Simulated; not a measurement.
# TiSi (CsCl type): how the settings move a single-point run

Aim: see which settings change the result for TiSi (CsCl type), by how much, and at what cost.

Computed with an electronic-structure code (reference: DFT, PBE, all-electron LAPW, scalar-relativistic, unless a step's input says otherwise).

**1. The starting structure**

Symmetry: Pm-3m, No. 221, cubic system. The conventional cell has a = 3.114 Å, b = 3.114 Å, c = 3.114 Å, α = 90.00°, β = 90.00°, γ = 90.00°. Around Ti (site symmetry m-3m) lie 8 Si at 2.70 Å. Around Si (site symmetry m-3m) lie 8 Ti at 2.70 Å.

Structure file:

```xyz
2
Lattice="3.1142 0.0000 0.0000 0.0000 3.1142 0.0000 0.0000 0.0000 3.1142" Properties=species:S:1:pos:R:3 pbc="T T T"
Ti    0.0000    0.0000    0.0000
Si    1.5571    1.5571    1.5571
```

**2. The reference run**

Contents of input.yaml:

```yaml
crystal:
  lattice:
    - [3.1142322489, 0.0, 0.0]
    - [0.0, 3.1142322489, 0.0]
    - [0.0, 0.0, 3.1142322489]
  atoms:
    - { symbol: Ti, position: [0.0, 0.0, 0.0] }
    - { symbol: Si, position: [0.5, 0.5, 0.5] }
kpoints:
  mp_grid: { grid: [14, 14, 14] }
  band_path:
    path:
      - [0.0, 0.0, 0.0]
      - [0.0, 0.5, 0.0]
      - [0.5, 0.5, 0.0]
      - [0.0, 0.0, 0.0]
      - [0.5, 0.5, 0.5]
      - [0.0, 0.5, 0.0]
      - [0.5, 0.5, 0.5]
      - [0.5, 0.5, 0.0]
    npoints: 14
scf:
  occupations: { method: fermi_dirac, width: 0.05 }
hamiltonian:
  xc: pbe
  pseudopotentials: { kind: all_electron, lapw: { basis_error: 0.001 } }
output:
  forces: true
  stress: true
  eigenvalues: true
  populations: true
  dos: { projected: true, de: 0.2, e_range: [-14, 8] }
```

Run with:

```
$ dft run input.yaml --threads 1 --pin off --max-ram 2048MiB --backend cpu --events-out ev --progress --plain --runs-dir out
```

**3. Variant: xc rpbe**

input.yaml: that of step 2 with these lines changed.

```diff
@@ -24,3 +24,3 @@
 hamiltonian:
-  xc: pbe
+  xc: rpbe
   pseudopotentials: { kind: all_electron, lapw: { basis_error: 0.001 } }
@@ -31,2 +31 @@
   populations: true
-  dos: { projected: true, de: 0.2, e_range: [-14, 8] }
```

Q: Predict the outcome of this session. Wanted: for each run, ending; energy change; pressure; gap; force.

**Answer**, as computed:

```tsv
run	ending	energy change	pressure (GPa)	gap (eV)	force (eV/Å)	cycles	time
reference	converged	-	0.0	0.00	0.00	7	15 s
1: xc rpbe	converged	not comparable	2.7	0.00	0.00	7	15 s
```

Times don't compare one to one where runs were asked for different outputs or read a saved state (see the inputs); cycles may leave out searches for a lower state.

Residual by cycle in the longest SCF loop of each run; runs are numbered as in the table. The quantity is the density residual dr2, in eV.

```tsv
cycle	reference	run 1
1	0.0412	0.0446
2	0.121	0.134
3	0.0054	0.00534
4	4.0e-4	3.4e-4
5	1.2e-5	1.3e-5
6	1.6e-7	2.2e-7
7	3.7e-10	6.5e-10
```

**Reading.** Total energies don't compare across a change of functional; the pressure goes from 0.0 to 2.7 GPa. At this fixed cell a higher pressure means that this functional prefers a larger volume than the reference. The reference leaves spin out although Ti can carry a moment, so its state need not be the lowest.

Timing: two timed runs behind this (inputs of 2 atoms) took 15 s of wall time each, on one thread of Arm Neoverse V2. The hosts were shared with other jobs. The program was a development build.
